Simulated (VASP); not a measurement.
Runs of VASP 6.6.1 on Si2Ni. The cell holds a slab with vacuum, 6 atoms: a = 3.867 Å, b = 3.867 Å, c = 30.625 Å, α = 90.00°, β = 90.00°, γ = 120.00°. The cell was built by a generator and needn't be a form met in nature.

| task | level | cell | k mesh | dipole correction | mesh quality | gap on the mesh (eV) | largest force (eV/Å) | work function (eV) |
| --- | --- | --- | --- | --- | --- | --- | --- | --- |
| relaxation of the atoms | PBE | atoms relaxed | 10 × 10 × 1 | yes | not flagged | none | 0.02 | - |
| work function | PBE | as given | 10 × 10 × 1 | no | not flagged | none | 0.02 | - |
| work function | PBE+D3(BJ) | as given | 10 × 10 × 1 | yes | not flagged | none | (a) | 4.54 |
| work function | PBE | as given | 3 × 3 × 1 | yes | coarse | none | (b) | 4.48 |
| work function | PBE | as given | 15 × 15 × 1 | yes | not flagged | none | 0.01 | 4.55 |

Alike in all rows: potentials or basis VASP PAW PBE potentials, release 64 (Si, Ni); no spin polarisation; cutoff (eV) 520; smearing methfessel-paxton 0.1 eV.

Q: Fill in the values left out.

A: (a) 0.13; (b) 0.24.

Caveats: some runs use coarse meshes.

A k mesh can miss the band edges.

A gap of «none» marks a metal or a gap under the smearing width.

Not every run made on this cell is shown here.

Cost: 5 timed runs behind this took 48 s to 8.6 min of wall time each (median 2.3 min), on 2 MPI ranks of Intel Xeon 6975P-C (Granite Rapids). Among them: PBE relaxation, 8.6 min. Launch command: `mpirun -np 2 vasp_std > vasp.out`. The hosts were shared, so the times are rough.
